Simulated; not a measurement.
The elements of this relaxed trial crystal are hidden behind letters.

```
lattice vectors (Å)
   3.7943    0.0000    0.0000
  -1.8971    3.2859    0.0000
   0.0000    0.0000    9.4319
fractional positions
X 0.6667 0.3333 0.8833
X 0.0000 0.0000 0.2790
X 0.3333 0.6667 0.5824
Z 0.0000 0.0000 0.0083
Q 0.6667 0.3333 0.6497
Q 0.3333 0.6667 0.3473
```

All numbers below come from an electronic-structure code, DFT PBE, scalar-relativistic, plane waves, PAW. Settings of the last relaxation (6-atom cell): 420 eV, 12×12×4 k points, Gaussian smearing of 0.10 eV, no spin polarisation.

- Space group: P3m1 (No. 156)
- Conventional cell: a = 3.794 Å, c = 9.432 Å
- Volume per atom: 19.60 Å³
- Density: 5.67 g/cm³
- Energy over the elements: −0.81 eV/atom
- Gap on the 12×12×4 mesh of the 6-atom cell: 0 eV (the bands overlap slightly)

Energies are uncorrected and count from the elements' standard states at the same level.

Task: X is a d-block element of period 5, Z is a p-block element of period 3 and Q is a p-block element of period 2. Which elements are they?

Result: X = Cd, Z = S, Q = O, so the formula is Cd3SO2. Density times volume gives a mean mass of 5.67 × 19.60/1.6605 = 66.9 u per atom, and this set has 66.9 u. Cd on its first site is surrounded by 1 O at 2.20 Å and 3 S at 2.49 Å; around S lie 4 Cd at 2.49–2.55 Å; O on its first site has 4 Cd at 2.20–2.28 Å; 3 more sites not described. Other sets within the hints have nearly the same mass, so mass alone doesn't settle it; this one was computed.

The zero gap may come from the functional, which often closes small gaps. A later test with randomly moved atoms came back to the same energy, though modes that don't fit the test's cell weren't probed. Another cell of the same search, in Cmc2_1, lies 66 meV/atom lower, so this cell isn't the stable form at this level.

Wall times, where recorded: PBE single point (2 runs, 6 atoms), 20 to 21 s each; PBE cell relaxation (3 runs, 6 to 12 atoms), 17 s to 7.3 min each. They ran on one thread of Intel Xeon Platinum 8375C (Ice Lake). Launch command: `dft run input.yaml --threads 1 --pin off --max-ram 2560MiB --backend cpu --events-out ev --progress --plain --runs-dir out`. The times give a sense of scale, and aren't a controlled comparison. The hosts were shared with other jobs. The program was a development build.
